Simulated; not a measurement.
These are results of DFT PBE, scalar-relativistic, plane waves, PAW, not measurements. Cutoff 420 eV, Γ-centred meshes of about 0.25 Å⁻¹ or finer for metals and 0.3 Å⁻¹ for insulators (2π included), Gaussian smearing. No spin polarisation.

All energies are static (0 K, no zero-point motion).

Compare these two cells of Ti3AlB3, each relaxed at this level.

1.

```xyz
7
Lattice="3.0872 0.0000 0.0000 -1.5436 2.6736 0.0000 0.0000 0.0000 10.2856" Properties=species:S:1:pos:R:3 pbc="T T T"
Ti    0.0000    1.7824    3.2283
Ti    1.5436    0.8912    5.7414
Ti    0.0000    1.7824    0.0575
Al    0.0000    0.0000    8.0899
B     0.0000    0.0000    4.5540
B     1.5436    0.8912    1.6016
B     0.0000    0.0000    1.5979
```

2.

```xyz
14
Lattice="3.0114 0.0000 0.0000 -1.5057 2.6079 0.0000 0.0000 0.0000 21.0177" Properties=species:S:1:pos:R:3 pbc="T T T"
Ti    1.5057    0.8693    9.4087
Ti    0.0000    1.7386   11.6090
Ti    0.0000    0.0000    1.6282
Ti    0.0000    0.0000   19.3894
Ti    0.0000    0.0000   16.2130
Ti    0.0000    0.0000    4.8047
Al    1.5057    0.8693   13.9325
Al    0.0000    1.7386    7.0852
B     1.5057    0.8693   17.7738
B     0.0000    1.7386   17.7610
B     0.0000    1.7386   21.0155
B     1.5057    0.8693    0.0021
B     0.0000    1.7386    3.2439
B     1.5057    0.8693    3.2567
```

Question: Which would you expect to be lower, and how large is the difference?

Answer: Cell 2 is lower, by 139 meV/atom. Cell 1 has space group P3m1 (No. 156), 12.1 Å³/atom and no gap on its mesh; cell 2 has space group P-3m1 (No. 164), 11.8 Å³/atom and no gap. Counting B atoms around Al and Ti (those within 1.25 times the shortest such distance or 1.15 times the sum of covalent radii; a plus sign parts nearer from farther groups; the shortest distance is added where it is long for a bond; a slash parts the counts of unlike sites), cell 1 has Ti 3/6/9, Al 2+3 from 3.5 Å and cell 2 has Ti 6/12/13 from 6.2 Å, Al 1+3 from 3.8 Å. Cell 1 and cell 2 both hold B–B nets. In cell 1, around Ti on its first site lie 3 B at 2.22 Å and 6 B at 2.41–2.42 Å; Al has 6 Ti at 2.87–2.95 Å and 6 Al at 3.09 Å; B on its first site is surrounded by 6 Ti at 2.14–2.22 Å; 4 more sites not described. In cell 2, around Ti on its first site lie 3 Ti at 2.80 Å, 3 Al at 2.90 Å and 6 Ti at 3.01 Å; Al has 6 Ti at 2.87–2.90 Å and 6 Al at 3.01 Å; B on its first site is surrounded by 3 B at 1.74 Å and 6 Ti at 2.34–2.37 Å; 4 more sites not described. Both come from trial cells of a structure search.

Trial moments fell under 0.15 μB along the way in P3m1 and P-3m1; another start might hold them. With atoms moved at random, cell 2 came back. Cell 1 had no clear such test and can be a saddle point.

Wall times, where recorded: PBE single point (2 runs, 7 to 14 atoms), 10 to 14 s each on one thread; PBE cell relaxation (2 runs, 7 to 14 atoms), 46 to 88 s each on one thread; PBE phonon run, 6.8 min on 3 threads. They ran on Intel Xeon Platinum 8488C (Sapphire Rapids). Launch command of the longest: `dft run input.yaml --threads 3 --pin off --max-ram 7680MiB --backend cpu --events-out ev --progress --plain --runs-dir out`. The times give a sense of scale, and aren't a controlled comparison. The hosts were shared with other jobs. The program was a development build.
